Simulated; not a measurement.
Input and command of a calculation (plane waves; scalar-relativistic PAW potentials unless the input names others):

```yaml
crystal:
  lattice:
    - [6.1119855149, 0.0, 0.0]
    - [-3.0559927575, 5.2931347235, 0.0]
    - [0.0, 0.0, 3.5112746415]
  atoms:
    - { symbol: Si, position: [0.3528419978, 0.0, 0.0] }
    - { symbol: Si, position: [0.3528419978, 0.3528419978, 0.5] }
    - { symbol: Si, position: [0.0, 0.3528419978, 0.0] }
    - { symbol: Si, position: [0.6471580022, 0.0, 0.5] }
    - { symbol: Si, position: [0.6471580022, 0.6471580022, 0.0] }
    - { symbol: Si, position: [0.0, 0.6471580022, 0.5] }
    - { symbol: O, position: [0.3333333333, 0.6666666667, 0.25] }
    - { symbol: O, position: [0.6666666667, 0.3333333333, 0.75] }
basis:
  ecutwfc: 420
kpoints:
  mp_grid: { grid: [12, 12, 8] }
hamiltonian:
  xc: pbe
scf:
  occupations: { method: cold, width: 0.05 }
  convergence: { dr2_threshold: 1.0e-05 }
output:
  forces: true
  eigenvalues: true
  stress: true
```

```bash
dft run input.yaml --threads 1 --pin off --max-ram 2560MiB --backend cpu --events-out ev --progress --plain --runs-dir out
```

Abridged log:
```
Warning: scf.convergence.dr2_threshold = 1e-5 eV is looser than this run's default, which is 1e-7 eV or tighter. The error in the forces grows as the threshold's square root, so leave the key out unless less accurate forces are enough
Warning: output.stress: scf.convergence.dr2_threshold = 1e-5 eV is looser than the 8e-10 eV advised for a printed stress (1e-10 eV for each atom of the cell: 8). ...
Basis set: ecut = 420 eV, 2225 PW (Γ), exchange–correlation on 90×90×48 points (8 copies of the dense FFT grid, shifted against one another)
Bands: 26, of which v1, the nominal top of the filled ones, is band 18 counted from 1 (17 counted from 0)
Symmetry: 12 space group operations
k-points: 95 of 1152 (time reversal used)
SCF iter   1: F=—  HF=-4943.252066 eV  |F-HF|=—  |Δ(HF+E_count)|=         —  Δρ=6.81e-3  dr2=5.19e-2  ethr=1.77e-3  ⟨swp⟩=7.3  Hψ=14156  notcnv=0  defer=15
SCF iter   2: F=—  HF=-4943.247486 eV  |F-HF|=—  |Δ(HF+E_count)|=   4.58e-3  S|Δr|=    0.00e0  Δρ=3.19e-3  dr2=1.43e-2  ethr=1.44e-4  ⟨swp⟩=1.1  Hψ=3253  notcnv=0  defer=59
SCF iter   3: F=—  HF=-4943.245773 eV  |F-HF|=—  |Δ(HF+E_count)|=   1.71e-3  S|Δr|=    0.00e0  Δρ=6.46e-4  dr2=1.50e-3  ethr=3.98e-5  ⟨swp⟩=2.0  Hψ=3396  notcnv=0  defer=59
SCF iter   4: F=—  HF=-4943.245516 eV  |F-HF|=—  |Δ(HF+E_count)|=   2.58e-4  S|Δr|=    0.00e0  Δρ=1.84e-4  dr2=9.00e-5  ethr=4.16e-6  ⟨swp⟩=2.6  Hψ=3483  notcnv=0  defer=59
SCF iter   5: F=-4943.245524 eV  HF=-4943.245524 eV  |F-HF|=8.21e-7  |Δ(HF+E_count)|=   7.77e-6  S|Δr|=    0.00e0  Δρ=4.78e-5  dr2=4.12e-6  ethr=2.78e-8  ⟨swp⟩=8.5  Hψ=13244  notcnv=0
SCF 1 converged in 5 iterations: F = -4943.245524 eV  dr2 = 4.12e-6
SCF converged after 5 iterations
Stability not checked: this state was not tested for a lower state beside it, because cold or Methfessel-Paxton smearing, or corrected tetrahedra, fill the levels in a way that the test cannot read (fill_not_monotonic; see scf.lower_state_search)
Free energy (F): -4943.245524 eV
Harris-Foulkes:  -4943.245524 eV  (|F-HF|=8.21e-7)
Internal energy: -4943.243962 eV  (E = F + TS)
E sigma→0 (E₀):  -4943.245003 eV
Entropy (-TS):   -0.001562 eV (-0.195 meV/atom)
Fermi energy:    8.848624 eV
Step filling:    the computed levels leave a gap of 0.0022 eV = 0.0 smearing widths at the electron count; against every level under it full and every level over it empty, smearing changes F+E_penalty+E_count by -0.700 meV and its σ→0 estimate by -0.180 meV
--- Forces (eV/Å), atoms counted from 1 ---
  atom   1  Si    -0.00660444     0.00000000     0.00000000
  atom   2  Si    -0.00330222    -0.00571961     0.00000000
  atom   3  Si     0.00330222    -0.00571961     0.00000000
  atom   4  Si     0.00660444     0.00000000     0.00000000
  atom   5  Si     0.00330222     0.00571961     0.00000000
  atom   6  Si    -0.00330222     0.00571961     0.00000000
  atom   7  O      0.00000000     0.00000000     0.00000000
  atom   8  O      0.00000000     0.00000000     0.00000000
--- Stress (GPa, compression-positive) ---
        0.019955       0.000000       0.000000
        0.000000       0.019955       0.000000
        0.000000       0.000000      -0.124861
  P = ⅓ Tr σ = -0.0283 GPa (-0.283 kbar)
```

Apart from outputs, empty bands and the relaxation, which only the reference makes, the input differs from a reference run on usual settings in scf.occupations.method: "gaussian" → "cold"; scf.occupations.width: 0.1 → 0.05; scf.convergence.dr2_threshold: not typed → 1e-05. The reference, at the same geometry, ended its own course with pressure 0.00 GPa, largest force 0.000 eV/Å, no gap on the mesh. This run converged in 5 SCF iterations with an energy at zero smearing 0.10 meV/atom above the reference's, pressure -0.03 GPa, largest force 0.007 eV/Å, no gap on the mesh. Its SCF threshold is looser than usual, yet energy, pressure and forces hardly moved.

Time: 26 s on 1 thread of Intel(R) Xeon(R) Platinum 8375C CPU @ 2.90GHz (Ice Lake), with other jobs on the host, peak memory 0.53 GiB.